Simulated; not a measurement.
**Zone-centre phonons of Ag3SBr at -7.6 GPa: input and output**

Theory: DFT PBE+D3(BJ), scalar-relativistic, plane waves, PAW.

Launched with:
```bash
dft run input.yaml --threads 2 --pin off --max-ram 5120MiB --backend cpu --events-out ev --progress --plain --runs-dir out
```

Input (bare energies are in eV):
```yaml
crystal:
  lattice:
    - [5.3927, 0.0, 0.0]
    - [0.0, 5.3927, 0.0]
    - [0.0, 0.0, 5.3927]
  atoms:
    - { symbol: Br, position: [0.0, 0.0, 0.0] }
    - { symbol: S, position: [0.5, 0.5, 0.5] }
    - { symbol: Ag, position: [0.5, 0.5, 0.0] }
    - { symbol: Ag, position: [0.5, 0.0, 0.5] }
    - { symbol: Ag, position: [0.0, 0.5, 0.5] }
basis:
  ecutwfc: 420
kpoints:
  mp_grid: { grid: [8, 8, 8] }
hamiltonian:
  xc: pbe
  dispersion: d3bj
scf:
  occupations: { method: fixed }
output:
  eigenvalues: true
phonons:
  method: dfpt
  dielectric: true
  rigid_motions: translations
  eigenvectors: true
```

The end of the output:
```
--- Phonons (Γ-DFPT): 4 representative perturbations + reference, on 170 of 512 k-points (Σ response iterations 14) ---
  k mesh reduced under 2 symmetry operations, with k and −k counted as one. Each operation leaves every solved perturbation unchanged. A smaller set is not considered because the run solves the response ...
  ASR residual: 5.398e-5 → 0.000e0 eV/Å²; symmetrization residual: 3.789e-6 eV/Å²
  pairwise dispersion correction: d3bj (s6 = 1.0, s8 = 0.7875, a1 = 0.4289, a2_bohr = 4.4407), with the weights of each atom's references fixed at the reference crystal's, and the forces and stress that the weights' published response gives ...
  ASR residual per site (eV/Å²): 5.37e-5 5.40e-5 3.38e-5 3.38e-5 3.38e-5
  Γ frequencies (cm⁻¹): -58.71 -58.71 -58.71 -25.43 -25.43 -25.43 0.00 0.00 0.00 34.26 34.26 34.26 144.14 144.14 144.14
  ε∞ (high-frequency dielectric tensor):
        6.117845     0.000000     0.000000
        0.000000     6.117845     0.000000
        0.000000     0.000000     6.117845
  softest optical mode at Γ: -58.71 cm⁻¹; the repairs (sum rule, projections) moved no ω² at Γ by more than (0.97 cm⁻¹)²
  Born effective charges Z* (e; rows j = field, columns β = displacement):
    site 0:
        -1.98288   -0.00000    0.00000
        -0.00000   -1.98288    0.00000
         0.00000   -0.00000   -1.98288
    site 1:
        -1.80181    0.00000    0.00000
        -0.00000   -1.80181    0.00000
         0.00000   -0.00000   -1.80181
    site 2:
         0.94297    0.00000    0.00000
        -0.00000    0.94297   -0.00000
         0.00000    0.00000    1.89874
    site 3:
         0.94297   -0.00000    0.00000
        -0.00000    1.89874    0.00000
         0.00000   -0.00000    0.94297
    site 4:
         1.89874    0.00000    0.00000
         0.00000    0.94297    0.00000
         0.00000   -0.00000    0.94297
  Z* charge neutrality: 6.828e-3 e pre-enforcement
  solved inside a basis spanned on kpoints, on 8×8×8 k-points, its susceptibility summed on 12×12×12: ε∞ is read to err by 2.1e-2, Z* by 2.5e-2 e (field_mesh: kpoints solves on kpoints); Z* is corrected for ...
  optical modes at Γ without the LO–TO term, one row a degenerate level:
      ω (cm⁻¹) modes IR ((D/Å)²/amu)
        -58.71      3             4.9660
        -25.43      3             0.0000
         34.26      3             0.7738
        144.14      3             8.1289
  optical modes at Γ + LO–TO along q̂ = [1.0000, 0.0000, 0.0000]:
      ω (cm⁻¹) modes IR ((D/Å)²/amu)
        -58.71      2             3.3107
        -32.37      1             0.5855
        -25.43      3             0.0000
         34.26      2             0.5159
         45.31      1             0.5103
        144.14      2             5.4192
        166.66      1             3.5271
  optical modes at Γ + LO–TO along q̂ = [0.0000, 1.0000, 0.0000]:
      ω (cm⁻¹) modes IR ((D/Å)²/amu)
        -58.71      2             3.3107
        -32.37      1             0.5855
        -25.43      3             0.0000
         34.26      2             0.5159
         45.31      1             0.5103
        144.14      2             5.4192
        166.66      1             3.5271
  optical modes at Γ + LO–TO along q̂ = [0.0000, 0.0000, 1.0000]:
      ω (cm⁻¹) modes IR ((D/Å)²/amu)
        -58.71      2             3.3107
        -32.37      1             0.5855
        -25.43      3             0.0000
         34.26      2             0.5159
         45.31      1             0.5103
        144.14      2             5.4192
        166.66      1             3.5271
```

It took 3.7 min on 2 threads of Intel(R) Xeon(R) 6975P-C (Granite Rapids), with other jobs on the host, peak memory 3.6 GiB.

Its imaginary modes show that this cell, the ideal cubic antiperovskite prototype, isn't a minimum of the energy. The run warned that the force constants aren't converged on this k mesh, so the frequencies and all that is formed from them are rough.

Negative frequencies stand for imaginary ones: the cell is unstable against these modes.